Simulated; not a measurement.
LaP (rocksalt structure)

**The experiment.** The Crystallography Open Database holds a cell as deposited of cubic LaP (space group Fm-3m), temperature not stated (1991): a = 6.025 Å, 27.34 Å³/atom.

Level of theory: DFT, r²SCAN, scalar-relativistic, no spin polarisation; plane waves to 500 eV with PAW datasets, 10×10×10 k-mesh, Gaussian smearing of 0.05 eV; PAW files: the program's generated set soft_2.

```
CELL_PARAMETERS angstrom
0.00000 3.03592 3.03592
3.03592 0.00000 3.03592
3.03592 3.03592 0.00000
ATOMIC_POSITIONS crystal
La 0.50000 0.50000 0.50000
P 0.00000 0.00000 0.00000
```

The start was a prototype's sites filled with these elements; the Crystallography Open Database holds the compound in this structure.

The cell above was scaled in volume, its shape and atoms being fixed by the lattice's symmetry. Energies are counted from the cell above.

| V (Å³/atom) | ΔE (meV/atom) | P (GPa) | gap on the mesh (eV) |
| --- | --- | --- | --- |
| 26.86 | 11.4 | 3.4 | metal |
| 27.42 | 2.8 | 1.6 | 0.06 |
| 27.98 | 0.0 | 0.0 | 0.11 |
| 28.54 | 2.6 | -1.4 | 0.15 |
| 29.10 | 10.0 | -2.8 | 0.20 |
| 29.94 | 29.1 | -4.5 | 0.26 |

Task: What do the points give for the equilibrium volume, the bulk modulus and its pressure derivative (third-order Birch–Murnaghan)?

Result: V0 = 27.98 Å³/atom, B0 = 76 GPa, B0′ = 3.9.

B0·V0 = 75.9 GPa × 27.98 Å³ = 13.26 eV/atom sets the scale: near the minimum ΔE ≈ ½ B0 V0 x², with x = V/V0 − 1, and a pressure of 0.8 GPa squeezes the volume by about 1 %. At the ends of the curve: x = −4.0 % predicts 10.6 meV/atom and the run gives 11.4; x = +7.0 % predicts 32.5 meV/atom and the run gives 29.1. The lopsidedness is anharmonic: atoms resist being pushed together more than being pulled apart.

**Against experiment.** r²SCAN gives 6.072 Å and 27.98 Å³/atom, +2.4 % in volume (+0.8 % in length) from the database's cell. The static lattice lacks zero-point motion and thermal expansion, roughly 0.6 to 1.5 % in volume at 300 K (room temperature assumed) by Grüneisen's rule, γ·3k_BT/(B0·V0) with γ of 1 to 2.5, so this level's own overestimate is larger than the figure, nearer 2.9 to 3.8 %.

For elements this heavy, spin–orbit coupling would shift levels and gaps; it isn't included here.

Run times: 6 of the runs behind this (r2SCAN single point; inputs of 2 atoms) needed 0.99 to 4.9 s of wall time each (median 1.1 s), on 2 threads of AMD EPYC 9R45 (Zen 5). Launch command: `dft run input.yaml --threads 2 --pin off --max-ram 3072MiB --backend cpu --events-out ev --progress --plain --runs-dir out`. The hosts were shared, and the program was a development build.
